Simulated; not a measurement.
**LaN: equation of state**

The task here is to estimate one member of a computed series from the others.

Program: an electronic-structure code. Level of theory: DFT PBE, scalar-relativistic. These are calculated values, not measurements.

1 further run of the same task is left out (set aside as unsound or not needed).

## Starting point

Symmetry: F-43m, No. 216, cubic system. The conventional cell has a = 5.613 Å, b = 5.613 Å, c = 5.613 Å, α = 90.00°, β = 90.00°, γ = 90.00°. La (site symmetry -43m) is surrounded by 4 N at 2.43 Å. Around N (site symmetry -43m) lie 4 La at 2.43 Å.

Coordinates:

```cif
data_structure
_symmetry_space_group_name_H-M 'F-43m'
_symmetry_Int_Tables_number 216
_cell_length_a 5.6129
_cell_length_b 5.6129
_cell_length_c 5.6129
_cell_angle_alpha 90.000
_cell_angle_beta 90.000
_cell_angle_gamma 90.000
_cell_volume 176.83
loop_
_atom_site_label
_atom_site_type_symbol
_atom_site_symmetry_multiplicity
_atom_site_Wyckoff_symbol
_atom_site_fract_x
_atom_site_fract_y
_atom_site_fract_z
_atom_site_occupancy
La1 La 4 a 0.00000 0.00000 0.00000 1
N1 N 4 d 0.25000 0.25000 0.75000 1
```

The file gives the conventional cell by its symmetry; the runs use the cell typed in the input.

The cell was relaxed by PAW from a hypothetical start (zincblende type); it needn't be the stable phase of this composition.

Atoms are numbered in the order of the input: La1, N2.

Set-up of the first run:

The input, input.yaml:

```yaml
crystal:
  lattice:
    - [0.0, 2.7588598782, 2.7588598782]
    - [2.7588598782, 0.0, 2.7588598782]
    - [2.7588598782, 2.7588598782, 0.0]
  atoms:
    - { symbol: La, position: [0.0, 0.0, 0.0] }
    - { symbol: "N", position: [0.25, 0.25, 0.25] }
kpoints:
  mp_grid: { grid: [11, 11, 11] }
scf:
  occupations: { method: fermi_dirac, width: 0.05 }
hamiltonian:
  xc: pbe
  pseudopotentials: { kind: all_electron, lapw: { basis_error: 0.001 } }
output:
  forces: true
  stress: true
  eigenvalues: true
```

Among the steps run: Volume × 0.95, LAPW; Volume × 0.95, PAW; Volume × 0.95, crystal datasets; Volume × 0.975, LAPW; Volume × 0.975, PAW; Volume × 1.025, LAPW; Volume × 1.025, PAW; Volume × 1.05, LAPW; Volume × 1.05, PAW; Volume × 1.05, crystal datasets.

One table of the session follows, with a row left open; its other results are not shown here.

| method | volume (Å³/atom) | gap on the k mesh (eV) |
| --- | --- | --- |
| LAPW | 20.999 | 1.26 |
| LAPW | 21.551 | 1.24 |
| LAPW | 22.104 | 1.23 |
| LAPW | 22.656 | 1.21 |
| LAPW | 23.209 | 1.19 |
| PAW | 20.999 | 1.25 |
| PAW | 21.551 | 1.24 |
| PAW | 22.104 | 1.22 |
| PAW | 22.656 | 1.20 |
| PAW | 23.209 | ? |
| crystal datasets | 20.999 | 1.26 |
| crystal datasets | 22.104 | 1.23 |
| crystal datasets | 23.209 | 1.19 |

**Question.** Estimate the row for PAW, 23.209.

**Answer.** gap on the k mesh (eV): 1.18. In the column «gap on the k mesh (eV)» it is the lowest.

Caveats from the session: Warnings in the runs' records: gradients without spin orbit, crystal datasets made.

Timing: 13 timed runs behind this (inputs of 2 atoms) took 4.5 to 28 s of wall time each (median 17 s), on one thread (processor not recorded). The program was a development build.
